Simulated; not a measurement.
**Gd2SeO2 (Ce2O2S type): zero-pressure volume and bulk modulus with r²SCAN + rVV10**

One table from this session's results is given with a row withheld; the runs are named, their logs left out.

Program: an electronic-structure code. Level of theory: DFT r²SCAN + rVV10 with U = 4 eV on Gd 4f, scalar-relativistic, plane waves, PAW. These are calculated values, not measurements.

2 further runs of the same task are left out: 2 set aside as unsound or not needed.

### The starting structure

Symmetry: P-3m1, No. 164, trigonal system. Conventional cell: a = 3.875 Å, b = 3.875 Å, c = 6.847 Å, α = 90.00°, β = 90.00°, γ = 120.00°. Around Gd (site symmetry 3m) lie 4 O at 2.31 Å and 3 Se at 2.98 Å. O (site symmetry 3m) is surrounded by 4 Gd at 2.31 Å. Se (site symmetry -3m) has 6 Gd at 2.98 Å as nearest neighbours.

Structure file:

```cif
data_structure
_symmetry_space_group_name_H-M 'P-3m1'
_symmetry_Int_Tables_number 164
_cell_length_a 3.8751
_cell_length_b 3.8751
_cell_length_c 6.8466
_cell_angle_alpha 90.000
_cell_angle_beta 90.000
_cell_angle_gamma 120.000
_cell_volume 89.04
loop_
_atom_site_label
_atom_site_type_symbol
_atom_site_symmetry_multiplicity
_atom_site_Wyckoff_symbol
_atom_site_fract_x
_atom_site_fract_y
_atom_site_fract_z
_atom_site_occupancy
Gd1 Gd 2 d 0.33333 0.66667 0.28823 1
O1 O 2 d 0.33333 0.66667 0.62634 1
Se1 Se 1 a 0.00000 0.00000 0.00000 1
```

An earlier run on this cell at PBE+U (U_eff = 6 eV on Gd 4f) gave 3.64 GPa at 17.807 Å³/atom (8×8×4 mesh), gap on the mesh 2.36 eV, moments in the atoms' spheres Gd 6.86, -6.86 μB. The cell is compressed at this level. The large moments point both ways and cancel.

Set-up of the first run:

File input.yaml:

```yaml
crystal:
  lattice:
    - [3.875092663, 0.0, 0.0]
    - [-1.9375463315, 3.3559286882, 0.0]
    - [0.0, 0.0, 6.8466117769]
  atoms:
    - { symbol: Gd, position: [0.3333333333, 0.6666666667, 0.288233378], spin: 7.55 }
    - { symbol: Gd, position: [0.6666666667, 0.3333333333, 0.7117666207], spin: -7.55 }
    - { symbol: O, position: [0.3333333333, 0.6666666667, 0.62634377] }
    - { symbol: O, position: [0.6666666667, 0.3333333333, 0.3736562259] }
    - { symbol: Se, position: [0.0, 0.0, 5.4e-09] }
basis:
  ecutwfc: 500
  ecutrho_ratio: 4
kpoints:
  mp_grid: { grid: [8, 8, 4] }
hamiltonian:
  xc: r2scan
  dispersion: rvv10
  hubbard: { sites: [{ species: Gd, l: f, u_eff: 4.0 }] }
scf:
  occupations: { method: gaussian, width: 0.05 }
  lower_state_search: "off"
output:
  forces: true
  stress: true
  eigenvalues: true
  populations: true
magnetization:
  spin_polarized: true
relax:
  f_tol: 0.02
  max_steps: 40
  cell: { stress_tol: 0.2, fix: [volume] }
checkpoint:
  read: start.run
  write: ck
  compress: false
  write_wavefunctions: false
  write_every: 100000
```

start.run holds the state of a PBE+U run on this cell.

On the command line:

```console
dft run input.yaml --threads 8 --pin off --max-ram 12288MiB --backend cpu --events-out ev --progress --plain --runs-dir out
```

Steps of the session up to this table: At the given cell; Stepping to 17.899 Å³/atom; Stepping to 17.926 Å³/atom; Volume × 0.98 of the new zero; Volume × 1.02 of the new zero; Volume × 0.96 of the new zero; Volume × 1.04 of the new zero.

One of the session's tables, all rows but one given; the rest of the session is left out.

It belongs to the step «Energy and pressure against volume». 

```
volume (Å³/atom)  energy (meV/atom)  pressure (GPa)
          17.209              11.27            5.23
          17.567               2.71            2.47
          17.926               0.00           -0.02
          18.284                  ?               ?
          18.643               9.79           -4.22
```

Estimate the missing values for volume (Å³/atom) = 18.284.

Worked estimate for «energy (meV/atom)». A straight line through the neighbours (17.926, 0.00) and (18.643, 9.79) gives 0.00 + (9.79 − 0.00) × (18.284 − 17.926) / (18.643 − 17.926) = 4.89; a parabola fitted to 3 rows on both sides gives 2.36.

**Answer.** energy (meV/atom): 2.54; pressure (GPa): -2.23. In «energy (meV/atom)» the line misses by +2.35 and the parabola by -0.18.

Cost: 8 of the runs behind this (inputs of 5 atoms) took 42 to 99 s of wall time each (median 86 s), on 8 threads of Arm Neoverse V1. Among them: PBE+U fixed-volume relaxation, 42 s. The hosts were shared, and the program was a development build.
